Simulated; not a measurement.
# A defect in a wire: Ta wire along [111], 4 atoms a period, H placed on top of one Ta

Aim: how much does this defect scatter, and at which energies?

Main program and level: unnamed code; DFT PBE, plane waves, PAW; relaxation of a wire's period, in the first sound run; inputs show where later runs differ.

## (1) Set-up

The cell holds 4 atoms: 4 Ta. Cell: a = 11.495 Å, b = 9.511 Å, c = 2.875 Å, α = 90.0°, β = 90.0°, γ = 90.0°. Vacuum lies along a and b. The structure's axis is c.

## (2) Relaxation of atoms and period

Band widths follow the bond lengths, so the wire is relaxed first. The atoms and the third cell vector are free; the box across stays fixed as vacuum. A Fermi-Dirac smearing is set since the result may be a metal. The pressure printed is a third of the stress's trace over the whole box, vacuum included; only the stress along the axis is relaxed.

File input.yaml:

```yaml
crystal:
  lattice:
    - [11.495, 0.0, 0.0]
    - [0.0, 9.511, 0.0]
    - [0.0, 0.0, 2.8752043406]
  atoms:
    - { symbol: Ta, position: [0.295780774, 0.499987838, 0.0] }
    - { symbol: Ta, position: [0.500008222, 0.357480812, 0.333333333] }
    - { symbol: Ta, position: [0.500008222, 0.642494864, 0.666666667] }
    - { symbol: Ta, position: [0.70423567, 0.499987838, 0.0] }
kpoints:
  mp_grid: { grid: [1, 1, 28] }
scf:
  occupations: { method: fermi_dirac, width: 0.05 }
hamiltonian:
  xc: pbe
relax:
  cell: { fix: [a, b, alpha, beta, gamma] }
  max_steps: 60
```

Started as:

```console
$ dft run input.yaml --threads 4 --pin off --max-ram 16384MiB --backend cpu --events-out ev --progress --plain --runs-dir out
```

Numbers of over 12 decimals in the logs are rounded to 6 here.

The log of the run:

```text
Engine: dft, aarch64-unknown-linux-gnu
Pseudopotentials: kind: paw
Pseudopotential: Ta, paw, valence charge 13, recommended cutoff 420 eV (normal), Ta.paw
Functional definition: PBE
  parameter kappa = 0.804
  parameter beta = 0.066725
  exchange = pbe_x(kappa = kappa, mu = beta*pi^2/3)
  correlation = pbe_c(beta = beta)
Crystal: 4 atoms, lattice volume = 314.343 Å³
Basis set: ecut = 420 eV, 6137 PW (Γ), exchange–correlation on 160×128×40 points (8 copies of the dense FFT grid, shifted against one another)
Bands: 32, of which v1, the nominal top of the filled ones, is band 26 counted from 1 (25 counted from 0)
Symmetry: 4 space group operations
Space group: P2/m (ITA 10), of the structure as read, at distance tolerance 6.8e-5 Å
k-points: 15 of 28
Non-local potential: Ta, projectors of the file, l = 0: 3, l = 1: 2, l = 2: 2, l = 3: 1
PAW form: soft (Blöchl's): semilocal exchange-correlation on the pseudo side does not see the compensation charge
PAW one-centre angular grid: Ta, 590 points (default); XC on 64 Gauss nodes
Initial density: superposition of atomic densities (neutral atoms: chi_scale 0, normalization atom), corrected by the library's trained network
Initial wavefunctions: pseudopotential atomic-orbital guess
Functional: x = pbe(κ = 0.804, μ = 0.219515), c = pbe(β = 0.066725)
SCF iter   1: F=—  HF=-39719.062253 eV  |F-HF|=—  |Δ(HF+E_count)|=         —  Δρ=6.78e-3  dr2=2.69e-1  ethr=1.77e-3  ⟨swp⟩=8.0  Hψ=2218  notcnv=0
preconditioner: auto → LDOS  [metal: Δε(μ)=0.050 eV  Ē_g=2.578 eV  σ=0.050 eV  W_gap=0.24  n_scr=32 (ndim 8)  ℏωp=9.4 eV  f_vac=0.532  D(μ)=8.14/eV (n_scr^D=40)  β→1.0]
SCF iter   2: F=—  HF=-39719.021392 eV  |F-HF|=—  |Δ(HF+E_count)|=   4.09e-2  Δρ=3.31e-3  dr2=5.44e-2  ethr=5.17e-4  ⟨swp⟩=3.5  Hψ=911  notcnv=0
SCF iter   3: F=—  HF=-39719.016300 eV  |F-HF|=—  |Δ(HF+E_count)|=   5.09e-3  Δρ=8.93e-4  dr2=7.43e-3  ethr=1.05e-4  ⟨swp⟩=2.8  Hψ=783  notcnv=0
SCF iter   4: F=—  HF=-39719.015851 eV  |F-HF|=—  |Δ(HF+E_count)|=   4.48e-4  Δρ=4.08e-4  dr2=8.48e-4  ethr=1.43e-5  ⟨swp⟩=2.1  Hψ=732  notcnv=0
SCF iter   5: F=—  HF=-39719.015719 eV  |F-HF|=—  |Δ(HF+E_count)|=   1.33e-4  Δρ=1.21e-4  dr2=2.16e-4  ethr=1.63e-6  ⟨swp⟩=2.0  Hψ=707  notcnv=0
SCF iter   6: F=—  HF=-39719.015740 eV  |F-HF|=—  |Δ(HF+E_count)|=   2.13e-5  Δρ=3.82e-5  dr2=9.78e-6  ethr=4.16e-7  ⟨swp⟩=2.0  Hψ=614  notcnv=0
SCF iter   7: F=—  HF=-39719.015774 eV  |F-HF|=—  |Δ(HF+E_count)|=   3.41e-5  Δρ=1.10e-5  dr2=4.76e-7  ethr=1.88e-8  ⟨swp⟩=2.0  Hψ=649  notcnv=0
SCF iter   8: F=—  HF=-39719.015775 eV  |F-HF|=—  |Δ(HF+E_count)|=   4.19e-7  Δρ=3.82e-6  dr2=1.03e-7  ethr=1.92e-10  ⟨swp⟩=5.9  Hψ=1899  notcnv=0
SCF iter   9: F=-39719.015775 eV  HF=-39719.015775 eV  |F-HF|=9.17e-10  |Δ(HF+E_count)|=   1.47e-8  Δρ=1.04e-6  dr2=7.24e-9  ethr=1.92e-10  ⟨swp⟩=5.0  Hψ=1627  notcnv=0
SCF 1 converged in 9 iterations: F = -39719.015775 eV  dr2 = 7.24e-9
  greatest PAW one-centre occupation: 0.999 electrons in one spin orbital (limit 2), on the Ta atom at site 2 (counted from 0), in its partial waves of l = 0
relax step   1: F+E_penalty+E_count = -39719.01577459 eV  Δ(F+E_penalty+E_count) = +0.000e0 eV  max|allowed force component| = 2.411e0 eV/Å  Δτ_max = 0.0000 Å  P = -5.582 GPa  Ω = 314.343 Å³  fix = [a, b, alpha, beta, gamma]  reactions: a -6.015, b -3.180 GPa; alpha +0.445 GPa/rad  (9 SCF iters, dr2 threshold 1.00e-7 eV, accepted)
Crystal: 4 atoms, lattice volume = 305.370 Å³
Basis set: ecut = 420 eV, 6009 PW (Γ), exchange–correlation on 160×128×40 points (8 copies of the dense FFT grid, shifted against one another)
Initial density: handed on by an earlier stage of this run
Initial wavefunctions: those handed on with the density
SCF iter   1: F=—  HF=-39720.493546 eV  |F-HF|=—  |Δ(HF+E_count)|=         —  Δρ=1.75e-2  dr2=3.78e0  ethr=3.10e-3  ⟨swp⟩=10.9  Hψ=2678  notcnv=0
preconditioner: auto → LDOS  [metal: Δε(μ)=0.017 eV  Ē_g=3.265 eV  σ=0.050 eV  W_gap=0.08  n_scr=32 (ndim 8)  ℏωp=9.5 eV  f_vac=0.574  D(μ)=8.39/eV (n_scr^D=42)  β→1.0]
SCF iter   2: F=—  HF=-39720.363998 eV  |F-HF|=—  |Δ(HF+E_count)|=   1.30e-1  Δρ=1.38e-2  dr2=2.04e0  ethr=3.10e-3  ⟨swp⟩=4.1  Hψ=1224  notcnv=0
SCF iter   3: F=—  HF=-39720.045744 eV  |F-HF|=—  |Δ(HF+E_count)|=   3.18e-1  Δρ=2.49e-3  dr2=4.36e-2  ethr=3.10e-3  ⟨swp⟩=3.1  Hψ=827  notcnv=0
SCF iter   4: F=—  HF=-39720.051039 eV  |F-HF|=—  |Δ(HF+E_count)|=   5.30e-3  Δρ=8.53e-4  dr2=3.40e-3  ethr=8.39e-5  ⟨swp⟩=2.5  Hψ=839  notcnv=0
SCF iter   5: F=—  HF=-39720.052259 eV  |F-HF|=—  |Δ(HF+E_count)|=   1.22e-3  Δρ=2.36e-4  dr2=1.92e-4  ethr=6.54e-6  ⟨swp⟩=2.1  Hψ=695  notcnv=0
SCF iter   6: F=—  HF=-39720.052444 eV  |F-HF|=—  |Δ(HF+E_count)|=   1.85e-4  Δρ=6.60e-5  dr2=1.43e-5  ethr=3.68e-7  ⟨swp⟩=2.7  Hψ=915  notcnv=0
SCF iter   7: F=—  HF=-39720.052456 eV  |F-HF|=—  |Δ(HF+E_count)|=   1.24e-5  Δρ=2.41e-5  dr2=4.79e-6  ethr=2.76e-8  ⟨swp⟩=3.1  Hψ=996  notcnv=0
SCF iter   8: F=—  HF=-39720.052457 eV  |F-HF|=—  |Δ(HF+E_count)|=   6.92e-7  Δρ=8.10e-6  dr2=4.46e-7  ethr=9.20e-9  ⟨swp⟩=2.1  Hψ=628  notcnv=0
SCF iter   9: F=-39720.052457 eV  HF=-39720.052457 eV  |F-HF|=6.24e-9  |Δ(HF+E_count)|=   3.53e-8  Δρ=2.08e-6  dr2=1.26e-8  ethr=7.69e-10  ⟨swp⟩=5.3  Hψ=1755  notcnv=0
SCF 2 converged in 9 iterations: F = -39720.052457 eV  dr2 = 1.26e-8
  greatest PAW one-centre occupation: 1.000 electrons in one spin orbital (limit 2), on the Ta atom at site 2 (counted from 0), in its partial waves of l = 0
relax step   2: F+E_penalty+E_count = -39720.05245700 eV  Δ(F+E_penalty+E_count) = -1.037e0 eV  max|allowed force component| = 1.341e0 eV/Å  Δτ_max = 0.1950 Å  P = +0.212 GPa  Ω = 305.370 Å³  energy of the carried Pulay correction = +6.184e-4 eV  fix = [a, b, alpha, beta, gamma]  reactions: a +0.059, b +1.576 GPa; alpha +0.424 GPa/rad  (9 SCF iters, dr2 threshold 4.00e-7 eV, accepted)
Crystal: 4 atoms, lattice volume = 301.044 Å³
Basis set: ecut = 420 eV, 5941 PW (Γ), exchange–correlation on 160×128×40 points (8 copies of the dense FFT grid, shifted against one another)
iter 1 solved again at ethr=7.12e-4 eV; its pass at ethr=3.10e-3 eV (dr2=3.70e-1 eV) is discarded
SCF iter   1: F=—  HF=-39720.296313 eV  |F-HF|=—  |Δ(HF+E_count)|=         —  Δρ=1.06e-2  dr2=3.83e-1  ethr=7.12e-4  ⟨swp⟩=1.3  Hψ=3064  notcnv=0
preconditioner: auto → LDOS  [metal: Δε(μ)=0.073 eV  Ē_g=3.002 eV  σ=0.050 eV  W_gap=0.32  n_scr=32 (ndim 8)  ℏωp=9.6 eV  f_vac=0.564  D(μ)=6.03/eV (n_scr^D=30)  β→1.0]
SCF iter   2: F=—  HF=-39720.283988 eV  |F-HF|=—  |Δ(HF+E_count)|=   1.23e-2  Δρ=5.72e-3  dr2=3.26e-1  ethr=7.12e-4  ⟨swp⟩=3.2  Hψ=988  notcnv=0
[...]
relax step  15: F+E_penalty+E_count = -39721.18068767 eV  Δ(F+E_penalty+E_count) = -9.140e-3 eV  max|allowed force component| = 1.828e-1 eV/Å  Δτ_max = 0.0083 Å  P = -0.110 GPa  Ω = 340.786 Å³  energy of the carried Pulay correction = -1.724e-3 eV  fix = [a, b, alpha, beta, gamma]  reactions: a -0.220, b -0.370 GPa; alpha +0.037 GPa/rad  (11 SCF iters, accepted)
relax step  16: F+E_penalty+E_count = -39721.18758010 eV  Δ(F+E_penalty+E_count) = -6.892e-3 eV  max|allowed force component| = 1.127e-1 eV/Å  Δτ_max = 0.0271 Å  P = -0.121 GPa  Ω = 348.456 Å³  energy of the carried Pulay correction = -2.198e-3 eV  fix = [a, b, alpha, beta, gamma]  reactions: a +0.146, b -0.084 GPa; alpha +0.062 GPa/rad  (6 SCF iters, dr2 threshold 4.00e-7 eV, accepted)
relax step  17: F+E_penalty+E_count = -39720.97414760 eV  Δ(F+E_penalty+E_count) = +2.134e-1 eV  max|allowed force component| = 1.616e0 eV/Å  Δτ_max = 0.0688 Å  P = +2.607 GPa  Ω = 336.958 Å³  energy of the carried Pulay correction = -1.483e-3 eV  fix = [a, b, alpha, beta, gamma]  (7 SCF iters, dr2 threshold 4.00e-7 eV, rejected (line search))
relax step  18: F+E_penalty+E_count = -39721.18970910 eV  Δ(F+E_penalty+E_count) = -2.129e-3 eV  max|allowed force component| = 1.342e-1 eV/Å  Δτ_max = 0.0213 Å  P = -0.025 GPa  Ω = 342.952 Å³  energy of the carried Pulay correction = -1.859e-3 eV  fix = [a, b, alpha, beta, gamma]  reactions: a -0.195, b -0.156 GPa; alpha +0.018 GPa/rad  (11 SCF iters, accepted)
relax step  19: F+E_penalty+E_count = -39721.19329475 eV  Δ(F+E_penalty+E_count) = -3.586e-3 eV  max|allowed force component| = 2.548e-2 eV/Å  Δτ_max = 0.0125 Å  P = -0.039 GPa  Ω = 345.899 Å³  energy of the carried Pulay correction = -2.042e-3 eV  fix = [a, b, alpha, beta, gamma]  reactions: a +0.020, b -0.082 GPa; alpha -0.002 GPa/rad  (7 SCF iters, dr2 threshold 4.00e-7 eV, accepted)
relax step  20: F+E_penalty+E_count = -39721.19334578 eV  Δ(F+E_penalty+E_count) = -5.103e-5 eV  max|allowed force component| = 3.875e-2 eV/Å  Δτ_max = 0.0044 Å  P = -0.041 GPa  Ω = 345.259 Å³  energy of the carried Pulay correction = -2.002e-3 eV  fix = [a, b, alpha, beta, gamma]  reactions: a +0.030, b -0.172 GPa; alpha +0.002 GPa/rad  (7 SCF iters, dr2 threshold 4.06e-8 eV, accepted)
relax step  21: F+E_penalty+E_count = -39721.19348097 eV  Δ(F+E_penalty+E_count) = -1.352e-4 eV  max|allowed force component| = 5.384e-3 eV/Å  Δτ_max = 0.0028 Å  P = -0.042 GPa  Ω = 345.416 Å³  energy of the carried Pulay correction = -2.012e-3 eV  fix = [a, b, alpha, beta, gamma]  reactions: a -0.015, b -0.111 GPa; alpha +0.001 GPa/rad  (6 SCF iters, dr2 threshold 9.39e-8 eV, accepted)
Basis set: ecut = 420 eV, 6787 PW (Γ), exchange–correlation on 160×128×48 points (8 copies of the dense FFT grid, shifted against one another)
Initial wavefunctions: pseudopotential atomic-orbital guess (no wavefunctions were taken with the density)
iter 1 solved again at ethr=1.95e-7 eV; its pass at ethr=3.10e-3 eV (dr2=1.01e-4 eV) is discarded
SCF iter   1: F=—  HF=-39721.190403 eV  |F-HF|=—  |Δ(HF+E_count)|=         —  Δρ=2.68e-4  dr2=2.43e-5  ethr=1.95e-7  ⟨swp⟩=4.7  Hψ=3685  notcnv=0
preconditioner: auto → LDOS  [metal: Δε(μ)=0.031 eV  Ē_g=3.271 eV  σ=0.050 eV  W_gap=0.15  n_scr=34 (ndim 8)  ℏωp=8.9 eV  f_vac=0.603  D(μ)=5.00/eV (n_scr^D=20)  β→1.0]
SCF iter   2: F=—  HF=-39721.197951 eV  |F-HF|=—  |Δ(HF+E_count)|=   7.55e-3  Δρ=2.13e-5  dr2=8.92e-6  ethr=4.66e-8  ⟨swp⟩=4.9  Hψ=1235  notcnv=0
SCF iter   3: F=—  HF=-39721.197940 eV  |F-HF|=—  |Δ(HF+E_count)|=   1.05e-5  Δρ=1.12e-5  dr2=1.22e-6  ethr=1.72e-8  ⟨swp⟩=2.2  Hψ=551  notcnv=0
SCF iter   4: F=—  HF=-39721.198053 eV  |F-HF|=—  |Δ(HF+E_count)|=   1.13e-4  Δρ=5.22e-6  dr2=3.09e-7  ethr=2.34e-9  ⟨swp⟩=2.2  Hψ=647  notcnv=0
SCF iter   5: F=—  HF=-39721.198053 eV  |F-HF|=—  |Δ(HF+E_count)|=   1.24e-7  Δρ=2.02e-6  dr2=5.77e-8  ethr=5.93e-10  ⟨swp⟩=2.6  Hψ=849  notcnv=0
SCF iter   6: F=—  HF=-39721.198053 eV  |F-HF|=—  |Δ(HF+E_count)|=  9.09e-10  Δρ=5.62e-7  dr2=2.07e-9  ethr=1.11e-10  ⟨swp⟩=2.1  Hψ=634  notcnv=0
SCF iter   7: F=—  HF=-39721.198053 eV  |F-HF|=—  |Δ(HF+E_count)|=   3.42e-9  Δρ=2.63e-7  dr2=1.26e-9  ethr=3.99e-12  ⟨swp⟩=3.1  Hψ=941  notcnv=0
SCF iter   8: F=—  HF=-39721.198053 eV  |F-HF|=—  |Δ(HF+E_count)|=  1.02e-10  Δρ=8.28e-8  dr2=7.56e-11  ethr=2.42e-12  ⟨swp⟩=2.2  Hψ=681  notcnv=0
SCF iter   9: F=-39721.198053 eV  HF=-39721.198053 eV  |F-HF|=0.00e0  |Δ(HF+E_count)|=  1.02e-10  Δρ=2.65e-8  dr2=6.19e-12  ethr=1.00e-12  ⟨swp⟩=5.9  Hψ=1869  notcnv=0
SCF 22 converged in 9 iterations: F = -39721.198053 eV  dr2 = 6.19e-12
relax step  22: F+E_penalty+E_count = -39721.19805317 eV  Δ(F+E_penalty+E_count) = -4.572e-3 eV  max|allowed force component| = 6.596e-3 eV/Å  Δτ_max = 0.0000 Å  P = -0.031 GPa  Ω = 345.416 Å³  fix = [a, b, alpha, beta, gamma]  reactions: a -0.008, b -0.104 GPa; alpha +0.001 GPa/rad  stress off target by 1.93e-2 GPa on what of the cell is left free  SCF on the basis re-selected at this cell (its energy is not comparable with the rows above)  (9 SCF iters)
basis re-selected at this cell: Δ(F+E_penalty+E_count) = -4.572e-3 eV, ΔP = +0.011 GPa vs the last step (what re-selecting the basis moved, of the pressure what is left beyond the Pulay correction that the steps carried, after the strain that the cell walked since its last selection, with what the two solves' SCF thresholds leave and, on support functions, any second-order correction that the steps lacked; it is no measure of the basis error at this ecutwfc). The dense FFT grid was sized anew with the basis: this SCF ran on 80×64×24 points, the steps before it on 80×64×20, so part of this shift can come from that change (see relax.cell in the input reference). [rest of the remark cut]
SCF converged after 9 iterations
Free energy (F): -39721.198053 eV
Harris-Foulkes:  -39721.198053 eV  (|F-HF|=0.00e0)
Internal energy: -39721.157052 eV  (E = F + TS)
E sigma→0 (E₀):  -39721.177553 eV
Entropy (-TS):   -0.041001 eV (-10.250 meV/atom)
Fermi energy:    1.402694 eV
--- Per-component energies (eV) ---
  E_band       = -1334.594812
  E_kinetic    = 1457.136163
  E_local      = -15387.663328  (includes V_loc(G=0)·N_el)
  E_nonlocal   = 66.418953
  E_hartree    = 6893.405551
  E_xc         = -866.196910
  E_vxc        = -805.883009  (∫ρ·V_xc dr)
  E_paw        = -33586.993383  (= ΣΔE_a)
  E_vpaw       = -451.415245  (= ΣTr[D̂ρ^β])
  E_aug_tail   = 0.000595  (compensation charges beyond the density's cutoff)
  E_ewald      = 1702.735307
  E_smearing   = -0.041001  (= −TS)
  E_closure    = 0.000000  (closes the sum)
  Σ components = -39721.198053   (vs F -39721.198053, Δ=0.00e0)
--- Forces (eV/Å), atoms counted from 1 ---
  atom   1  Ta     0.00659562     0.00000000     0.00000000
  atom   2  Ta     0.00000000    -0.00313684     0.00036992
  atom   3  Ta     0.00000000     0.00313684    -0.00036992
  atom   4  Ta    -0.00659562     0.00000000     0.00000000
  max |Σ_I F_I| component: 8.67e-19 eV/Å
--- Stress (GPa, compression-positive) ---
       -0.008302       0.000000       0.000000
        0.000000      -0.104109      -0.000511
        0.000000      -0.000511       0.019321
  P = ⅓ Tr σ = -0.0310 GPa (-0.310 kbar)
--- Relaxed structure (21 steps of the walk, 19 accepted, 1 SCFs on fresh bases) ---
  F+E_penalty+E_count = -39721.19805317 eV   max|allowed force component| = 6.596e-3 eV/Å   (the final SCF, on the basis selected at the relaxed cell)
  cell:  # Å, volume = 345.4156 Å³
    - [11.495, 0.0, 0.0]
    - [0.0, 9.511, 0]
    - [0.0, 0, 3.159416]
  atoms:
    - { symbol: Ta, position: [0.369471, 0.499987838, 6.033391962725e-19] }
    - { symbol: Ta, position: [0.500008222, 0.342111, 0.499978] }
    - { symbol: Ta, position: [0.500008222, 0.657864, 0.500022] }
    - { symbol: Ta, position: [0.630545, 0.499987838, 6.033391962725e-19] }
```

Elapsed: 54 s, on 4 threads of Arm Neoverse V1, shared host; peak memory 0.69 GiB; 3.4 min of CPU time.

Relaxation path:

```csv
step,energy less that of the first step (eV),largest force component (eV/Å),pressure (GPa),volume (Å³)
1,0.0000,2.4105,-5.58,314.34
2,-1.0367,1.3410,0.21,305.37
3,-1.2067,0.3286,-0.51,301.04
4,-1.2601,0.1363,-0.51,296.87
5,-1.2726,0.0750,0.18,290.14
6,-1.2800,0.1349,0.10,290.90
7,-1.4049,0.4031,-0.47,293.72
8,-1.6170,0.4728,-0.46,291.34
9,-1.8807,0.1269,0.92,299.95
10,-1.8999,1.5180,0.95,315.40
11,-2.0986,0.6589,-0.32,330.68
12,-2.1487,0.1565,-0.16,334.33
13,-2.1558,0.0302,0.14,337.34
14,-2.0743,1.1123,0.88,352.68
15,-2.1649,0.1828,-0.11,340.79
16,-2.1718,0.1127,-0.12,348.46
17,-1.9584,1.6159,2.61,336.96
18,-2.1739,0.1342,-0.03,342.95
19,-2.1775,0.0255,-0.04,345.90
20,-2.1776,0.0388,-0.04,345.26
21,-2.1777,0.0054,-0.04,345.42
22*,-2.1823,0.0066,-0.03,345.42
```

Relaxation steps marked * repeat the geometry before them on a plane-wave basis chosen anew for their cell, so energy and pressure can jump there. Relaxation steps 14, 17 were tried and not accepted.

Forces are held to the 4 operations that the run works with; a distortion that breaks them can't arise in this run.

```csv
cell as run,before,after,change
c (Å),2.875,3.159,+9.9 %
```

The atoms that moved most (Å, along periodic axes as changes of fractional coordinates times the final cell, across vacuum about the mean position):

```csv
atom,dx,dy,dz,length
Ta4,-0.847,0.000,0.000,0.847
Ta1,0.847,0.000,0.000,0.847
Ta3,0.000,0.146,-0.526,0.546
Ta2,0.000,-0.146,0.526,0.546
```

The relaxed structure:

```cif
data_structure
_symmetry_space_group_name_H-M 'P 1'
_symmetry_Int_Tables_number 1
_cell_length_a 11.4950
_cell_length_b 9.5110
_cell_length_c 3.1594
_cell_angle_alpha 90.000
_cell_angle_beta 90.000
_cell_angle_gamma 90.000
_cell_volume 345.42
loop_
_atom_site_label
_atom_site_type_symbol
_atom_site_fract_x
_atom_site_fract_y
_atom_site_fract_z
_atom_site_occupancy
Ta1 Ta 0.36947 0.49999 0.00000 1
Ta2 Ta 0.50001 0.34211 0.49998 1
Ta3 Ta 0.50001 0.65786 0.50002 1
Ta4 Ta 0.63055 0.49999 0.00000 1
```

Numbers from this step:

```
energy at zero smearing    : -39721.1776 eV
cell length along the wire : 3.159 Å
```

The cell's length comes to 3.159 Å with spin left out. 2 contacts a cell pass between under 1.1 and over 1.27 times the sum of covalent radii, so the wire has rearranged from the shape that names it.

[end of part 1 of 4]

[Logs are printed without paths, hosts, clocks, repeated set-up lines and the standing remarks that a program may print on its own settings, such as how far it seeks lower states.]

[Hosts, paths, dates, database ids (printed as entryN), source tags and the programs' standing remarks are cut or masked in the printed files.]
